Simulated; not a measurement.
FeN, DFT, PBE, PAW with the program's default frozen-core files, scalar-relativistic, run on 1 thread of Arm Neoverse V1 on a shared host.

The structure comes from a relaxation in the same program, started in the zincblende type. Whether it is a known phase or the ground state wasn't checked. The listed cell was then made from it by scaling, straining or moving an atom.

Command: `dft run input.yaml --threads 1 --pin off --max-ram 3072MiB --backend cpu --events-out ev --progress --plain --runs-dir out`

```yaml
crystal:
  lattice:
    - [0.0, 2.1394768982, 2.1394768982]
    - [2.1394768982, 0.0, 2.1394768982]
    - [2.1394768982, 2.1394768982, 0.0]
  atoms:
    - { symbol: Fe, position: [0.0, 0.0, 0.0], spin: 3.0 }
    - { symbol: "N", position: [0.25, 0.25, 0.25] }
magnetization:
  spin_polarized: true
kpoints:
  mp_grid: { grid: [13, 13, 13] }
scf:
  occupations: { method: fermi_dirac, width: 0.05 }
hamiltonian:
  xc: pbe
  pseudopotentials: { kind: paw }
output:
  forces: true
  stress: true
  eigenvalues: true
  efg: { contact_densities: true }
  write_density: true
  write_potential: true
  elf: true
  volumetric_format: npy
```

Question: How large is the problem that the program sets up?

Answer: 84 irreducible k-points, 387 plane waves at Γ, 16 bands.

Question: Estimate the wall time.

Answer: 13 s of wall time for 12 SCF iterations. Times on shared machines scatter by tens of per cent.

Question: And the same cell and mesh by LAPW (all electrons), asked for forces, stress, eigenvalues, on the same hardware?

Answer: 90 s.

Question: And the same cell and mesh by all-electron PAW (datasets made for this crystal), asked for forces, stress, eigenvalues, efg, on the same hardware?

Answer: 48 s.
